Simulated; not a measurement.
A Cd vacancy in wurtzite CdSe, 95 atoms, charge −2

All numbers come from an electronic-structure code (PAW, plane waves, no spin–orbit coupling) at the single k point (¼, ¼, ¼) without its symmetry partners. The atoms were relaxed with PBEsol in a fixed cell; other functionals are single points on those atoms unless said otherwise. The valence top and gap of the host come from its small cell on a dense mesh, with the band extrema sought between the mesh points, lined up by the mean potential, PBEsol gap 0.54 eV, HSE06 gap 1.61 eV. The charge correction uses an assumed dielectric constant of 9.5.

Cell: a = 12.907 Å, b = 14.903 Å, c = 14.042 Å, α = 90.00°, β = 90.00°, γ = 90.00°.

Nearest atoms after relaxation, from the placed atom (for vacancies from the middle of the vacant sites): Se at 2.33 Å, Se at 2.34 Å, Se at 2.34 Å, Se at 2.35 Å.

Chemical potentials μ are those of reference phases of the elements at zero temperature by the same functional (the usual solids, diamond for C, grey Sn, and the molecules H2, N2, O2, F2, Cl2, Br2 and S8).

```csv
functional,E(defect) − E(host) − Σ nμ + q·E_VBM (eV),monopole (eV),alignment (eV),formation energy at E_F = VBM (eV),moment (μB),"wall time, shared host"
PBEsol,3.01,0.61,0.08,3.70,0 (no spin),9.6 s on NVIDIA GB200 (relaxation)
HSE06,4.19,0.61,0.12,4.92,0 (no spin),3.1 min on NVIDIA GB200
```

HSE06 one-electron levels near the gap (the ten most localised at most), from the host's valence top, not corrected for the charge's images:

```tsv
level (eV)	spin	filling	atoms sharing it	element of the atom with most weight
-0.19	both	2.00	9.3	Se
-0.09	both	2.00	17.5	Se
-0.03	both	2.00	15.4	Se
```

All elements are taken at their own reference at once; growth conditions shift these energies, within the limits that competing phases set.

One k point and a cell of this size can leave errors of several tenths of an eV in such numbers.
